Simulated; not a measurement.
Relaxed bulk ThP, space group Fm-3m (No. 225):

```cif
data_structure
_symmetry_space_group_name_H-M 'Fm-3m'
_symmetry_Int_Tables_number 225
_cell_length_a 5.8682
_cell_length_b 5.8682
_cell_length_c 5.8682
_cell_angle_alpha 90.000
_cell_angle_beta 90.000
_cell_angle_gamma 90.000
_cell_volume 202.08
loop_
_atom_site_label
_atom_site_type_symbol
_atom_site_symmetry_multiplicity
_atom_site_Wyckoff_symbol
_atom_site_fract_x
_atom_site_fract_y
_atom_site_fract_z
_atom_site_occupancy
Th1 Th 4 b 0.50000 0.00000 0.00000 1
P1 P 4 a 0.00000 0.00000 0.00000 1
```

Miller indices refer to the conventional cell of Fm-3m (No. 225), a = 5.868 Å, b = 5.868 Å, c = 5.868 Å, α = 90.00°, β = 90.00°, γ = 90.00°.

The (100) slab of 4 planes, 8.8 Å thick with 15 Å of vacuum as cut; outer planes ThP (top) and ThP (bottom).

All numbers below come from DFT r2SCAN, scalar-relativistic, plane waves, PAW. Settings: cutoff 500 eV, Γ-centred mesh 8×8×1 on the computed 8-atom cell, Gaussian smearing of 0.10 eV; no spin polarisation. A dipole correction removes the field between periodic images along c.

Read from the bulk's Fermi level, the relaxed top face's work function is 3.05 eV: the slab is thin for this quantity.

Results for the relaxed slab:

```
Surface energy (mean of both faces) : 0.98 J/m²
Work function                       : 2.82 eV
```

Relaxation lowers the energy by 0.127 J/m² a face; the largest move is 0.147 Å.

```tsv
plane (bottom to top)	atoms	spacing to next, bulk (Å)	relaxed (Å)	change (%)	rumpling (Å)
1	ThP	2.934	2.909	-0.9	0.221
2	ThP	2.934	2.911	-0.8	0.019
3	ThP	2.934	2.909	-0.9	0.019
4	ThP				0.221
```

Spin-orbit coupling is left out, which matters for the bands of heavy elements. The rocksalt structure is a prototype's; whether ThP takes it wasn't checked.

γ = (E_slab − N·E_bulk)/2A = 2.097 eV / (2 × 17.22 Å²) = 60.9 meV/Å² = 0.98 J/m², with N = 8 atoms. The cut crosses 2 bonds a cell (neighbours within 10 % of the shortest distances), so each costs 1.05 eV on this count. The top plane, flat in the bulk, buckles with P 0.22 Å above Th: the anion outward, the common sense of rumpling on ionic faces.

Wall times, where recorded: r2SCAN single point (3 runs, 2 to 8 atoms), 3.7 to 41 s each; r2SCAN relaxation (8 atoms), 2.5 min. They ran on 2 threads of Arm Neoverse V2. Launch command: `dft run input.yaml --threads 2 --pin off --max-ram 5632MiB --backend cpu --events-out ev --progress --plain --runs-dir out`. Each time covers all that its run computed. The hosts were shared, so the times are rough. The program was a development build.
